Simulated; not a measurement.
**Competing defect configurations in cubic perovskite KZnF3, charge 0**

Calculated with an electronic-structure code (density functional theory, PAW, plane waves); no spin–orbit coupling unless a column names it. Supercell K6Cd2Zn8F24, charge 0, a = 8.105 Å, b = 8.105 Å, c = 8.105 Å, α = 90.00°, β = 90.00°, γ = 90.00°, the single k point (¼, ¼, ¼). All starts hold the same atoms, so total energies compare directly. Each was relaxed with PBEsol in a fixed cell; other functionals are single points on PBEsol atoms.

Starts (places in fractions of the cell):
- start 1: Cd started on a K site and Cd started on a K site, 5.73 Å apart at the start at (0.500, 0.500, 0.500; 0.000, 0.000, 0.500)
- start 2: Cd started on a K site and Cd started on a K site, 7.02 Å apart at the start at (0.500, 0.500, 0.500; 0.000, 0.000, 0.000)
- start 3: Cd started on a K site and Cd started on a K site, 4.05 Å apart at the start at (0.500, 0.500, 0.500; 0.000, 0.500, 0.500)

Problem. Which start is likely to end lowest, and by about how much?

Solution. PBEsol: start 1, by 0.24 eV over the next; r²SCAN: start 1, by 0.27 eV over the next.

| start | PBEsol energy above the lowest (eV) | r²SCAN energy above the lowest (eV) | moment (μB, PBEsol) | nearest atoms at the end (Å) |
| --- | --- | --- | --- | --- |
| start 1 | 0.00 | 0.00 | 0 (no spin) | F 2.37, F 2.37, F 2.37, F 2.38 |
| start 2 | 0.24 | 0.27 | 0 (no spin) | F 2.83, F 2.84, F 2.84, F 2.85 |
| start 3 | 0.29 | 0.36 | 0 (no spin) | F 2.78, F 2.80, F 2.84, F 2.95 |

The functionals agree on the lowest. By r²SCAN the Boltzmann weight of the second against the lowest is about 0.04 at 1000 K, before site counts and vibrations.

Nearest atoms count from the first placed atom, else from the first vacant site. Each end is a point of small forces, not tested as a minimum, and a lower structure may exist that no start reached. The ideal cubic host may itself distort, and open points of one kind can be equal by symmetry.

Wall times with 40 atoms in the input: r2SCAN single point (3 runs), 15 to 16 s each; PBEsol relaxation (3 runs), 43 to 85 s each. They ran on 7 threads of Arm Neoverse V2. Launch command: `dft run in.yaml --threads 7 --pin off --max-ram 13300MiB --runs-dir r --events-out ev --progress --plain`. The times give a sense of scale, and aren't a controlled comparison. The machines were shared, so the times are rough. The program was a development build.
